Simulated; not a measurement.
# Two states of VF2

```yaml
crystal:
  lattice:
    - [4.85805, 0.00000, 0.00000]
    - [0.00000, 4.85805, 0.00000]
    - [0.00000, 0.00000, 3.19345]
  atoms:
    - { symbol: V, position: [0.00000, 0.00000, 0.00000] }
    - { symbol: V, position: [0.50000, 0.50000, 0.50000] }
    - { symbol: F, position: [0.30400, 0.30400, 0.00000] }
    - { symbol: F, position: [0.69600, 0.69600, 0.00000] }
    - { symbol: F, position: [0.80400, 0.19600, 0.50000] }
    - { symbol: F, position: [0.19600, 0.80400, 0.50000] }
```

Method: PBE, with U_eff = 6.19 eV on V d (all-electron-ortho-atomic projectors); PAW, plane waves to 420 eV, 5×5×7 Γ-centred mesh, fermi-dirac occupations (width 0.0166 eV), atoms fixed.

State A: V1 up, V2 down (collinear spin). State B: V1 up, V2 up (collinear spin).

Question: Which state is lower, and how do they differ?

Answer: They are level within 1 meV an atom.

```json
{"state": "A", "free energy (meV/atom)": "0.0", "largest moment in a small sphere (μB)": "2.28", "net moment (μB/cell)": "0.00", "gap on mesh (eV)": "4.37", "pressure (GPa)": "8.8", "largest force (eV/Å)": "0.11"}
{"state": "B", "free energy (meV/atom)": "0.7", "largest moment in a small sphere (μB)": "2.29", "net moment (μB/cell)": "6.00", "gap on mesh (eV)": "3.33", "pressure (GPa)": "8.8", "largest force (eV/Å)": "0.11"}
```

Origin: a known structure type with other elements, at an estimated volume, so it need not be a known compound. Caveats: an odd or shifted mesh can miss the band edges, so this level's true gap may be smaller.

Cost: of two timed runs behind this (inputs of 6 atoms), the shorter took 64 s of wall time and the longer 68 s, on one thread (processor not recorded). The program was a development build.
